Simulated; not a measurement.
These are results of DFT PBE, scalar-relativistic, plane waves, PAW, and for the lanthanide a 4f-in-core norm-conserving potential, in the program, not measurements. All cells share a 770 eV cutoff and Γ-centred k meshes spaced at most about 0.3 Å⁻¹ (about 0.25 or finer for metals, 2π included). No spin polarisation.

The zero of energy is the elements' standard structures at the same level; no fitted shifts are applied.

Temperature and zero-point effects are left out. Larger cells and other orderings weren't all tried, so the list isn't exhaustive.

A search for BaErB4 gave 4 distinct relaxed structures. Coordination counts B atoms around Ba and Er (those within 1.25 times the shortest such distance or 1.15 times the sum of covalent radii, 1.27 where that leaves under three). Cells relaxed within their symmetry can be saddle points.

Question: What is the best candidate for BaErB4?

Answer: The one with space group P6/mmm (No. 191), reached from: random cell. It has a = 3.274 Å, c = 8.689 Å, 13.4 Å³/atom, no gap on the mesh. Around Ba lie 12 B at 3.13 Å, 6 Ba at 3.27 Å and 2 Er at 4.34 Å; Er has 12 B at 2.65 Å and 6 Er at 3.27 Å; around B lie 3 B at 1.89 Å, 3 Er at 2.65 Å and 3 Ba at 3.13 Å. Its energy over the elements is −0.14 eV/atom. A negative formation energy is needed for stability but isn't enough: competing phases decide. An observed structure of this formula, if there is one, may be missing.

```xyz
6
Lattice="3.2735 0.0000 0.0000 -1.6368 2.8350 0.0000 0.0000 0.0000 8.6891" Properties=species:S:1:pos:R:3 pbc="T T T"
Ba    0.0000    0.0000    0.0000
Er    0.0000    0.0000    4.3446
B     1.6368    0.9450    2.4923
B     0.0000    1.8900    2.4923
B     1.6368    0.9450    6.1968
B     0.0000    1.8900    6.1968
```

Question: How much higher is the R3m structure with 16.8 Å³/atom and coordination Ba 13, Er 6 (reached from: TmBeCu4 type (R3m))?

Answer: 0.57 eV/atom. It has no gap on its mesh. It holds B–B units of three or more atoms (shortest 1.68 Å).

Question: How much higher is the P4/mmm structure with 25.7 Å³/atom and coordination Ba 4, Er 8 (reached from: random cell)?

Answer: 0.88 eV/atom. It has no gap on its mesh. It holds B–B units of three or more atoms (shortest 1.67 Å).

Some types were kept out of the candidates beforehand, so the set may lack a known form.

The lanthanide is trivalent by construction, without f bands, f moments or other valences. The reference runs of the other elements, and any phases without the lanthanide, used 420 eV, which shifts energies against them by under 10 meV/atom. The lanthanide's reference is the lowest of its hcp, dhcp and fcc cells.
